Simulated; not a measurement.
**YTe$_{3}$, a known structure type with other elements, at an estimated volume**

```
CELL_PARAMETERS angstrom
6.99163 0.00000 0.00000
-3.49582 6.05493 0.00000
-3.49582 2.01831 6.50002
ATOMIC_POSITIONS crystal
Te 0.07123 0.58246 0.24936
Te 0.41754 0.23941 0.24936
Te 0.76059 0.92877 0.24936
Te 0.92877 0.41754 0.75064
Te 0.58246 0.76059 0.75064
Te 0.23941 0.07123 0.75064
Y 0.16627 0.83373 0.49881
Y 0.83373 0.16627 0.50119
```

Method: PBE, no spin polarisation; PAW, plane waves to 420 eV, 6×6×6 Γ-centred mesh, fermi-dirac occupations (width 0.0657 eV), atoms fixed.

**Stress.** The pressure is 7.5 GPa (compression positive), so with the atoms held at these fractions the cell would first expand; the forces are large, so a full relaxation may end otherwise.
**Forces.** The largest is on Te1 (and as large on other atoms): 1.98 eV/Å, components (1.12, 0.06, -1.63). It makes 136° with the line to a nearest neighbour, Y8 at 2.81 Å, pointing away from it.
**Charges.** Bader charges in e: Y +1.48, Te -0.49. In the mean Y gives up most and Te takes most.
**Electronic structure.** It is a metal, with about 10 states/eV a cell as the mean within 0.25 eV of the Fermi level, mostly Te p (91 %).

Origin: a known structure type with other elements, at an estimated volume, so it need not be a known compound. Caveats: many states at the Fermi level without spin polarisation, so a magnetic state may lie lower; atoms or cell far from equilibrium.

The run behind this (8 atoms in its input) took 2.5 min (wall time) on one thread (processor not recorded). The program was a development build.
